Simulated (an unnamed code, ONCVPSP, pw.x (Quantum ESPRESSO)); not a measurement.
## V (Z = 23): does the ONCV potential hold in the solid?

ONCVPSP 4.0.1.1 (patched build) input, shortened (lines: element, Z, core and valence counts, functional; n l f; lmax; l rc ep ncon nbas qcut; lloc lpopt rc5 dvloc0; l nproj debl; icmod fcfact rcfact), PBE, scalar-relativistic:

```
  V 23.00    4    3        4      upf
    1    0    2.00
    2    0    2.00
    2    1    6.00
    3    0    2.00
    3    1    6.00
    3    2    3.00
    4    0    2.00
    2
    0    2.30    0.00    4    9    4.20
    1    1.65    0.00    4    8    8.60
    2    2.30    0.00    3    8    6.10
    4    2    1.50    0.00
    0    2    3.00
    1    1    0.70
    2    2    1.60
    0    0.00    0.00
```

Atomic tests: cutoffs needed: 23 Ha and 28 Ha (the cutoffs (Ha) at which the residual kinetic energy of the hardest occupied pseudo-wave falls to 1 and 0.1 mHa per electron); ghost test: no bound ghost flagged; GHOST(+) flagged for s at 43.8 eV; largest excitation error: +376 meV (all-electron minus pseudo) for 3p6 3d2 4s0, out of 4 test configurations.

Crystal test: fcc V in pw.x 7.5, no spin, 15³ k-points, Fermi–Dirac smearing 0.01 Ry, cutoffs 65/260 Ry. The reference is all-electron LAPW (unnamed code) with the same functional, mesh and smearing; V0 and B0 come from Birch–Murnaghan fits to the pressures at five volumes. Errors are pseudo minus all-electron; Δ is the rms difference of the E(V) curves that follow from these fits, minima aligned, over ±6 % about the mean V0. Mesh and smearing are coarse, so the numbers serve the comparison and aren't converged zero-temperature values; the lattice is a test structure that the element need not adopt.

All-electron: a0 = 3.820 Å (V0 = 13.94 Å³/atom), B0 = 173.4 GPa.

Question: How far does the potential miss the all-electron equation of state?

Answer: mean pressure error (GPa): +1.53; a0 (Å): 3.832; a0 error (%): +0.31; B0 error (%): -4.1; Δ (meV/atom): 4.7. The generator flags a localised state at positive energy (s at 44 eV).

```json
{"V (Å³/atom)": "13.271", "P all-electron (GPa)": "9.40", "P pseudo (GPa)": "10.83"}
{"V (Å³/atom)": "13.620", "P all-electron (GPa)": "4.23", "P pseudo (GPa)": "5.75"}
{"V (Å³/atom)": "13.969", "P all-electron (GPa)": "-0.35", "P pseudo (GPa)": "1.20"}
{"V (Å³/atom)": "14.318", "P all-electron (GPa)": "-4.40", "P pseudo (GPa)": "-2.82"}
{"V (Å³/atom)": "14.667", "P all-electron (GPa)": "-7.98", "P pseudo (GPa)": "-6.40"}
```

Question: At the middle volume, how do free energy and pressure move when the wave cutoff is lowered (ecutrho kept at four times it)?

Answer:

```
cutoff (Ry)  shift of F (meV/atom)  shift of P (GPa)
         29                +5849.3           -251.84
         39                 +795.7            -49.59
         52                  +35.4             -3.90
```

The run at the middle volume (120 k-points, 8 iterations) took about 15 s on one core of a shared host (Intel(R) Xeon(R) Platinum 8488C, 96 threads, 744 GiB, load 35).
